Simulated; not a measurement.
**Which arrangement of a defect in β-Si3N4 is lowest?**

Calculated with an electronic-structure code (density functional theory, PAW, plane waves); no spin–orbit coupling unless a column names it. Supercell Si18N25, charge −2, a = 7.625 Å, b = 7.625 Å, c = 8.731 Å, α = 90.00°, β = 90.00°, γ = 120.00°, the single k point (¼, ¼, ¼) without its symmetry partners. All starts hold the same atoms, so total energies compare directly. Each was relaxed with PBEsol in a fixed cell.

Starts (places in fractions of the cell):
- start 1: an added N started as a split pair with a N atom at (0.700, 0.670, 0.417)
- start 2: N started in the widest void at (0.068, 0.075, 0.448)

Question: Which start is likely to end lowest, and by about how much?

Answer: PBEsol: start 1, by 0.12 eV over the next.

```csv
start,PBEsol energy above the lowest (eV),moment (μB; PBEsol),nearest atoms at the end (Å)
start 1,0.00,1.0,"Si 1.79, Si 1.79, Si 1.95, N 2.08"
start 2,0.12,1.0,"Si 1.76, Si 1.79, N 2.17, N 2.46"
```

By PBEsol the Boltzmann weight of the second against the lowest is about 0.2 at 1000 K, before site counts and vibrations.

Nearest atoms count from the first placed atom, else from the first vacant site. Each end is a point of small forces, not tested as a minimum, and a lower structure may exist that no start reached.

Time and hardware: 4 timed runs behind this (inputs of 43 atoms) took 5.7 to 88 s of wall time each, on 7 to 8 threads of Arm Neoverse V2, plus one NVIDIA GB300 GPU for 2 of the runs. For example: PBEsol relaxation, 11 s on one NVIDIA GB300 GPU, with 8 threads. The hosts were shared with other jobs. The program was a development build.
